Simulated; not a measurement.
## ScB2: relax at fixed volume, RPBE + D4 (computed with an electronic-structure code, plane waves, PAW)

Run with:

```bash
dft run input.yaml --threads 4 --pin off --max-ram 8192MiB --backend cpu --events-out ev --progress --plain --runs-dir out
```

The input:

```yaml
crystal:
  lattice:
    - [3.1459761008, 0.0, 0.0]
    - [-1.5729880504, 2.724495223, 0.0]
    - [0.0, 0.0, 3.5290054002]
  atoms:
    - { symbol: Sc, position: [0.0, 0.0, 0.0] }
    - { symbol: B, position: [0.3333333333, 0.6666666667, 0.5] }
    - { symbol: B, position: [0.6666666667, 0.3333333333, 0.5] }
basis:
  ecutwfc: 420
  ecutrho_ratio: 4
kpoints:
  mp_grid: { grid: [8, 8, 8] }
hamiltonian:
  xc: rpbe
  dispersion: d4
scf:
  occupations: { method: gaussian, width: 0.05 }
output:
  forces: true
  stress: true
  eigenvalues: true
relax:
  f_tol: 0.02
  max_steps: 40
  cell: { stress_tol: 0.2, fix: [volume] }
```

Q: What does this run give?

A: gap on the mesh zero (metallic on this mesh); pressure -9.5 GPa; dispersion energy -2.183 eV a cell; final cell a = 3.151 Å, b = 3.151 Å, c = 3.519 Å, α = 90.00°, β = 90.00°, γ = 120.00°; this cell is the start of a search for zero pressure at this level, not its equilibrium.

Output (shortened):

```
Engine: dft, aarch64-unknown-linux-gnu
Crystal: 3 atoms, lattice volume = 30.248 Å³
Basis set: ecut = 420 eV, 563 PW (Γ), exchange–correlation on 48×48×48 points (8 copies of the dense FFT grid, shifted against one another)
Bands: 13, of which v1, the nominal top of the filled ones, is band 9 counted from 1 (8 counted from 0)
Symmetry: 24 space group operations
Space group: P6/mmm (ITA 191), of the structure as read, at distance tolerance 3.1e-5 Å
k-points: 50 of 512
Initial wavefunctions: pseudopotential atomic-orbital guess
Functional: x = rpbe, c = pbe(β = 0.06672455060314922)
[…]
SCF 4 converged in 7 iterations: F = -2458.802253 eV  dr2 = 7.63e-17
SCF converged after 7 iterations
Free energy (F): -2458.802253 eV
Harris-Foulkes:  -2458.802253 eV  (|F-HF|=0.00e0)
Internal energy: -2458.800819 eV  (E = F + TS)
E sigma→0 (E₀):  -2458.801536 eV
Entropy (-TS):   -0.001434 eV (-0.478 meV/atom)
Fermi energy:    12.261880 eV
--- Forces (eV/Å), atoms counted from 1 ---
  atom   1  Sc    -0.00000000     0.00000000     0.00000000
  atom   2  B      0.00000000    -0.00000000     0.00000000
  atom   3  B      0.00000000     0.00000000     0.00000000
--- Stress (GPa, compression-positive) ---
       -9.464335       0.000000       0.000000
       -0.000000      -9.464335       0.000000
        0.000000       0.000000      -9.471711
  P = ⅓ Tr σ = -9.4668 GPa (-94.668 kbar)
--- Relaxed structure (3 steps of the walk, 3 accepted, 1 SCFs on fresh bases) ---
  F+E_penalty+E_count = -2458.80225286 eV   max|allowed force component| = 2.837e-16 eV/Å   (the final SCF, on the basis selected at the relaxed cell)
  cell:  # Å, volume = 30.2478 Å³
    - [3.150637966583175, 0.0, 0.0]
    - [-1.5753189832915875, 2.728532517188776, 0.0]
    - [0.0, 0.0, 3.5185696864164075]
  atoms:
    - { symbol: Sc, position: [6.680000796088065e-36, 2.356314089709374e-35, 0.0] }
    - { symbol: B, position: [0.3333333333333333, 0.6666666666666666, 0.49999999999999994] }
    - { symbol: B, position: [0.6666666666666666, 0.3333333333333333, 0.49999999999999994] }
```

Time: 2.4 s on 4 threads of Arm Neoverse V1, with other jobs on the host, peak memory 0.26 GiB.

Caveats: the run has a pressure over 8 GPa or diagonal stresses over 5 GPa apart.
